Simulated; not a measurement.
This is a relaxation of cell and atoms with the program on Al2Te3 in the borrowed La2O3 type (No. 164); the level of theory is PBEsol. The starting cell was estimated from covalent radii.

```yaml
crystal:
  lattice:
    - [4.95434371, 0.0, 0.0]
    - [-2.47717186, 4.29058751, 0.0]
    - [0.0, 0.0, 7.70349265]
  atoms:
    - { symbol: Al, position: [0.66666667, 0.33333333, 0.75376432] }
    - { symbol: Al, position: [0.33333333, 0.66666667, 0.24623568] }
    - { symbol: Te, position: [0.66666667, 0.33333333, 0.35410935] }
    - { symbol: Te, position: [0.33333333, 0.66666667, 0.64589065] }
    - { symbol: Te, position: [0.0, 0.0, 0.0] }
kpoints:
  mp_grid: { grid: [6, 6, 4] }
hamiltonian:
  xc: pbesol
scf:
  occupations: { method: fermi_dirac, width: 0.03 }
relax:
  f_tol: 0.01
  cell: {}
  max_steps: 120
```

The trajectory has 22 recorded frames, each with positions in Å and forces in eV/Å. The last, and any step after a large change of cell, is solved on a basis re-selected at its cell; pressure is positive in compression.

Step 1: energy 0.0 meV/atom from step 1, largest force component 0.072 eV/Å, pressure -6.67 GPa
```xyz
5
Lattice="4.9543 0.0000 0.0000 -2.4772 4.2906 0.0000 0.0000 0.0000 7.7035" Properties=species:S:1:pos:R:3:forces:R:3 pbc="T T T"
Al    2.4772    1.4302    5.8066    0.0000    0.0000   -0.0121
Al    0.0000    2.8604    1.8969    0.0000    0.0000    0.0121
Te    2.4772    1.4302    2.7279    0.0000    0.0000   -0.0722
Te    0.0000    2.8604    4.9756    0.0000    0.0000    0.0722
Te    0.0000    0.0000    0.0000    0.0000    0.0000    0.0000
```

Step 2: energy -142.8 meV/atom from step 1, largest force component 0.285 eV/Å, pressure -3.47 GPa
```xyz
5
Lattice="4.7091 0.0000 0.0000 -2.3546 4.0782 0.0000 0.0000 0.0000 7.5420" Properties=species:S:1:pos:R:3:forces:R:3 pbc="T T T"
Al    2.3546    1.3594    5.6999    0.0000    0.0000    0.2854
Al    0.0000    2.7188    1.8420    0.0000    0.0000   -0.2854
Te    2.3546    1.3594    2.6819    0.0000    0.0000   -0.1696
Te    0.0000    2.7188    4.8601    0.0000    0.0000    0.1696
Te    0.0000    0.0000    0.0000    0.0000    0.0000    0.0000
```

Step 3: energy -234.2 meV/atom from step 1, largest force component 0.545 eV/Å, pressure +0.55 GPa
```xyz
5
Lattice="4.4729 0.0000 0.0000 -2.2365 3.8737 0.0000 0.0000 0.0000 7.6046" Properties=species:S:1:pos:R:3:forces:R:3 pbc="T T T"
Al    2.2365    1.2912    5.8458    0.0000    0.0000    0.5448
Al    0.0000    2.5825    1.7588    0.0000    0.0000   -0.5448
Te    2.2365    1.2912    2.6753    0.0000    0.0000    0.0112
Te    0.0000    2.5825    4.9293    0.0000    0.0000   -0.0112
Te    0.0000    0.0000    0.0000    0.0000    0.0000    0.0000
```

Step 4: energy -374.8 meV/atom from step 1, largest force component 0.304 eV/Å, pressure +2.76 GPa
```xyz
5
Lattice="4.2623 0.0000 0.0000 -2.1312 3.6913 0.0000 0.0000 0.0000 7.9407" Properties=species:S:1:pos:R:3:forces:R:3 pbc="T T T"
Al    2.1312    1.2304    6.3051    0.0000    0.0000    0.3040
Al    0.0000    2.4609    1.6356    0.0000    0.0000   -0.3040
Te    2.1312    1.2304    2.7748    0.0000    0.0000   -0.0483
Te    0.0000    2.4609    5.1659    0.0000    0.0000    0.0483
Te    0.0000    0.0000    0.0000    0.0000    0.0000    0.0000
```

Step 5: energy -467.6 meV/atom from step 1, largest force component 0.029 eV/Å, pressure +2.53 GPa
```xyz
5
Lattice="4.1566 0.0000 0.0000 -2.0783 3.5998 0.0000 0.0000 0.0000 8.3162" Properties=species:S:1:pos:R:3:forces:R:3 pbc="T T T"
Al    2.0783    1.1999    6.6774    0.0000    0.0000   -0.0095
Al    0.0000    2.3998    1.6388    0.0000    0.0000    0.0095
Te    2.0783    1.1999    2.8959    0.0000    0.0000    0.0286
Te    0.0000    2.3998    5.4203    0.0000    0.0000   -0.0286
Te    0.0000    0.0000    0.0000    0.0000    0.0000    0.0000
```

Step 6: energy -520.0 meV/atom from step 1, largest force component 0.294 eV/Å, pressure +1.32 GPa
```xyz
5
Lattice="4.1009 0.0000 0.0000 -2.0504 3.5515 0.0000 0.0000 0.0000 8.6915" Properties=species:S:1:pos:R:3:forces:R:3 pbc="T T T"
Al    2.0504    1.1838    6.9354    0.0000    0.0000    0.2943
Al    0.0000    2.3676    1.7561    0.0000    0.0000   -0.2943
Te    2.0504    1.1838    3.0495    0.0000    0.0000   -0.0976
Te    0.0000    2.3676    5.6420    0.0000    0.0000    0.0976
Te    0.0000    0.0000    0.0000    0.0000    0.0000    0.0000
```

Step 7: energy -551.9 meV/atom from step 1, largest force component 0.212 eV/Å, pressure +0.30 GPa
```xyz
5
Lattice="4.0410 0.0000 0.0000 -2.0205 3.4996 0.0000 0.0000 0.0000 9.0767" Properties=species:S:1:pos:R:3:forces:R:3 pbc="T T T"
Al    2.0205    1.1665    7.3130    0.0000    0.0000   -0.1617
Al    0.0000    2.3331    1.7637    0.0000    0.0000    0.1617
Te    2.0205    1.1665    3.1510    0.0000    0.0000   -0.2115
Te    0.0000    2.3331    5.9256    0.0000    0.0000    0.2115
Te    0.0000    0.0000    0.0000    0.0000    0.0000    0.0000
```

**Question.** Estimate where the relaxation ends.

**Answer.**
Step 8: energy -556.3 meV/atom from step 1, largest force component 0.206 eV/Å, pressure +0.94 GPa
```xyz
5
Lattice="4.0063 0.0000 0.0000 -2.0031 3.4695 0.0000 0.0000 0.0000 9.3039" Properties=species:S:1:pos:R:3:forces:R:3 pbc="T T T"
Al    2.0031    1.1565    7.4902    0.0000    0.0000    0.2063
Al    0.0000    2.3130    1.8137    0.0000    0.0000   -0.2063
Te    2.0031    1.1565    3.1569    0.0000    0.0000    0.1978
Te    0.0000    2.3130    6.1470    0.0000    0.0000   -0.1978
Te    0.0000    0.0000    0.0000    0.0000    0.0000    0.0000
```

Step 9: energy -558.0 meV/atom from step 1, largest force component 0.015 eV/Å, pressure -0.04 GPa
```xyz
5
Lattice="4.0167 0.0000 0.0000 -2.0084 3.4786 0.0000 0.0000 0.0000 9.3605" Properties=species:S:1:pos:R:3:forces:R:3 pbc="T T T"
Al    2.0084    1.1595    7.5541    0.0000    0.0000   -0.0148
Al    0.0000    2.3191    1.8064    0.0000    0.0000    0.0148
Te    2.0084    1.1595    3.1824    0.0000    0.0000   -0.0130
Te    0.0000    2.3191    6.1781    0.0000    0.0000    0.0130
Te    0.0000    0.0000    0.0000    0.0000    0.0000    0.0000
```

Step 10: energy -558.1 meV/atom from step 1, largest force component 0.012 eV/Å, pressure -0.02 GPa
```xyz
5
Lattice="4.0216 0.0000 0.0000 -2.0108 3.4828 0.0000 0.0000 0.0000 9.3377" Properties=species:S:1:pos:R:3:forces:R:3 pbc="T T T"
Al    2.0108    1.1609    7.5329    0.0000    0.0000    0.0084
Al    0.0000    2.3219    1.8048    0.0000    0.0000   -0.0084
Te    2.0108    1.1609    3.1748    0.0000    0.0000    0.0117
Te    0.0000    2.3219    6.1629    0.0000    0.0000   -0.0117
Te    0.0000    0.0000    0.0000    0.0000    0.0000    0.0000
```

Step 11: energy -558.1 meV/atom from step 1, largest force component 0.001 eV/Å, pressure 0.00 GPa
```xyz
5
Lattice="4.0196 0.0000 0.0000 -2.0098 3.4811 0.0000 0.0000 0.0000 9.3390" Properties=species:S:1:pos:R:3:forces:R:3 pbc="T T T"
Al    2.0098    1.1604    7.5341    0.0000    0.0000    0.0010
Al    0.0000    2.3207    1.8049    0.0000    0.0000   -0.0010
Te    2.0098    1.1604    3.1774    0.0000    0.0000    0.0005
Te    0.0000    2.3207    6.1617    0.0000    0.0000   -0.0005
Te    0.0000    0.0000    0.0000    0.0000    0.0000    0.0000
```

Step 12: energy -562.8 meV/atom from step 1, largest force component 0.000 eV/Å, pressure +0.28 GPa
```xyz
5
Lattice="4.0196 0.0000 0.0000 -2.0098 3.4811 0.0000 0.0000 0.0000 9.3390" Properties=species:S:1:pos:R:3:forces:R:3 pbc="T T T"
Al    2.0098    1.1604    7.5341    0.0000    0.0000    0.0001
Al    0.0000    2.3207    1.8049    0.0000    0.0000   -0.0001
Te    2.0098    1.1604    3.1774    0.0000    0.0000   -0.0003
Te    0.0000    2.3207    6.1617    0.0000    0.0000    0.0003
Te    0.0000    0.0000    0.0000    0.0000    0.0000    0.0000
```

Step 13: energy -564.3 meV/atom from step 1, largest force component 0.028 eV/Å, pressure -0.04 GPa
```xyz
5
Lattice="4.0139 0.0000 0.0000 -2.0070 3.4761 0.0000 0.0000 0.0000 9.4911" Properties=species:S:1:pos:R:3:forces:R:3 pbc="T T T"
Al    2.0070    1.1587    7.6672    0.0000    0.0000   -0.0135
Al    0.0000    2.3174    1.8239    0.0000    0.0000    0.0135
Te    2.0070    1.1587    3.2014    0.0000    0.0000   -0.0279
Te    0.0000    2.3174    6.2897    0.0000    0.0000    0.0279
Te    0.0000    0.0000    0.0000    0.0000    0.0000    0.0000
```

Step 14: energy -565.5 meV/atom from step 1, largest force component 0.010 eV/Å, pressure +0.04 GPa
```xyz
5
Lattice="3.9977 0.0000 0.0000 -1.9989 3.4621 0.0000 0.0000 0.0000 9.6687" Properties=species:S:1:pos:R:3:forces:R:3 pbc="T T T"
Al    1.9989    1.1540    7.8286    0.0000    0.0000   -0.0100
Al    0.0000    2.3081    1.8401    0.0000    0.0000    0.0100
Te    1.9989    1.1540    3.2199    0.0000    0.0000   -0.0101
Te    0.0000    2.3081    6.4488    0.0000    0.0000    0.0101
Te    0.0000    0.0000    0.0000    0.0000    0.0000    0.0000
```

Step 15: energy -565.6 meV/atom from step 1, largest force component 0.066 eV/Å, pressure +0.07 GPa
```xyz
5
Lattice="3.9822 0.0000 0.0000 -1.9911 3.4487 0.0000 0.0000 0.0000 9.8834" Properties=species:S:1:pos:R:3:forces:R:3 pbc="T T T"
Al    1.9911    1.1496    8.0194    0.0000    0.0000    0.0664
Al    0.0000    2.2991    1.8640    0.0000    0.0000   -0.0664
Te    1.9911    1.1496    3.2442    0.0000    0.0000    0.0351
Te    0.0000    2.2991    6.6392    0.0000    0.0000   -0.0351
Te    0.0000    0.0000    0.0000    0.0000    0.0000    0.0000
```

Step 16: energy -565.6 meV/atom from step 1, largest force component 0.048 eV/Å, pressure -0.09 GPa
```xyz
5
Lattice="3.9861 0.0000 0.0000 -1.9931 3.4521 0.0000 0.0000 0.0000 9.8803" Properties=species:S:1:pos:R:3:forces:R:3 pbc="T T T"
Al    1.9931    1.1507    8.0303    0.0000    0.0000   -0.0479
Al    0.0000    2.3014    1.8500    0.0000    0.0000    0.0479
Te    1.9931    1.1507    3.2408    0.0000    0.0000   -0.0259
Te    0.0000    2.3014    6.6395    0.0000    0.0000    0.0259
Te    0.0000    0.0000    0.0000    0.0000    0.0000    0.0000
```

Step 17: energy -565.7 meV/atom from step 1, largest force component 0.004 eV/Å, pressure +0.02 GPa
```xyz
5
Lattice="3.9846 0.0000 0.0000 -1.9923 3.4508 0.0000 0.0000 0.0000 9.8627" Properties=species:S:1:pos:R:3:forces:R:3 pbc="T T T"
Al    1.9923    1.1503    8.0084    0.0000    0.0000    0.0014
Al    0.0000    2.3005    1.8543    0.0000    0.0000   -0.0014
Te    1.9923    1.1503    3.2395    0.0000    0.0000    0.0044
Te    0.0000    2.3005    6.6232    0.0000    0.0000   -0.0044
Te    0.0000    0.0000    0.0000    0.0000    0.0000    0.0000
```

Step 18: energy -565.7 meV/atom from step 1, largest force component 0.003 eV/Å, pressure +0.01 GPa
```xyz
5
Lattice="3.9862 0.0000 0.0000 -1.9931 3.4521 0.0000 0.0000 0.0000 9.8386" Properties=species:S:1:pos:R:3:forces:R:3 pbc="T T T"
Al    1.9931    1.1507    7.9850    0.0000    0.0000    0.0010
Al    0.0000    2.3014    1.8536    0.0000    0.0000   -0.0010
Te    1.9931    1.1507    3.2386    0.0000    0.0000   -0.0032
Te    0.0000    2.3014    6.6001    0.0000    0.0000    0.0032
Te    0.0000    0.0000    0.0000    0.0000    0.0000    0.0000
```

Step 19 (rejected): energy -565.6 meV/atom from step 1, largest force component 0.025 eV/Å, pressure -0.04 GPa
```xyz
5
Lattice="4.0001 0.0000 0.0000 -2.0000 3.4642 0.0000 0.0000 0.0000 9.7353" Properties=species:S:1:pos:R:3:forces:R:3 pbc="T T T"
Al    2.0000    1.1547    7.8897    0.0000    0.0000    0.0198
Al    0.0000    2.3094    1.8456    0.0000    0.0000   -0.0198
Te    2.0000    1.1547    3.2191    0.0000    0.0000    0.0246
Te    0.0000    2.3094    6.5163    0.0000    0.0000   -0.0246
Te    0.0000    0.0000    0.0000    0.0000    0.0000    0.0000
```

Step 20: energy -565.7 meV/atom from step 1, largest force component 0.001 eV/Å, pressure 0.00 GPa
```xyz
5
Lattice="3.9883 0.0000 0.0000 -1.9941 3.4539 0.0000 0.0000 0.0000 9.8242" Properties=species:S:1:pos:R:3:forces:R:3 pbc="T T T"
Al    1.9941    1.1513    7.9722    0.0000    0.0000   -0.0003
Al    0.0000    2.3026    1.8520    0.0000    0.0000    0.0003
Te    1.9941    1.1513    3.2355    0.0000    0.0000   -0.0010
Te    0.0000    2.3026    6.5887    0.0000    0.0000    0.0010
Te    0.0000    0.0000    0.0000    0.0000    0.0000    0.0000
```

Step 21: energy -565.7 meV/atom from step 1, largest force component 0.000 eV/Å, pressure 0.00 GPa
```xyz
5
Lattice="3.9899 0.0000 0.0000 -1.9950 3.4554 0.0000 0.0000 0.0000 9.8046" Properties=species:S:1:pos:R:3:forces:R:3 pbc="T T T"
Al    1.9950    1.1518    7.9541    0.0000    0.0000    0.0001
Al    0.0000    2.3036    1.8505    0.0000    0.0000   -0.0001
Te    1.9950    1.1518    3.2329    0.0000    0.0000    0.0001
Te    0.0000    2.3036    6.5718    0.0000    0.0000   -0.0001
Te    0.0000    0.0000    0.0000    0.0000    0.0000    0.0000
```

Step 22: energy -566.0 meV/atom from step 1, largest force component 0.000 eV/Å, pressure 0.00 GPa
```xyz
5
Lattice="3.9899 0.0000 0.0000 -1.9950 3.4554 0.0000 0.0000 0.0000 9.8046" Properties=species:S:1:pos:R:3:forces:R:3 pbc="T T T"
Al    1.9950    1.1518    7.9541    0.0000    0.0000    0.0000
Al    0.0000    2.3036    1.8505    0.0000    0.0000    0.0000
Te    1.9950    1.1518    3.2329    0.0000    0.0000    0.0001
Te    0.0000    2.3036    6.5718    0.0000    0.0000   -0.0001
Te    0.0000    0.0000    0.0000    0.0000    0.0000    0.0000
```

In 20 steps the volume changed by -17.5 %; between the first SCF and the last, each on a basis chosen for its cell, the energy fell by 566 meV an atom. At the end: the symmetry is P-3m1 (No. 164, trigonal); conventional cell a = 3.990 Å, c = 9.805 Å, 27.03 Å³ an atom. Al is surrounded by 6 Te at 2.69–2.95 Å; Te is surrounded by 3 Al at 2.69 Å; Te is surrounded by 6 Al at 2.95 Å.

Command: `dft run input.yaml --threads 2 --pin off --max-ram 2211MiB --backend cpu --events-out ev --progress --plain --runs-dir out`. Wall time 56 s on 2 threads of Arm Neoverse V2, on a shared host, load about 0.8 per core; peak host memory 0.47 GiB.

Note: simulated data, non-magnetic, for a generated structure that need not be the stable one.

Where bands overlap the cell is a metal at that level, and these k meshes limit energies, forces and stress. Overlaps of a few tenths of an eV in semilocal functionals can be an artefact that a hybrid or GW lifts.
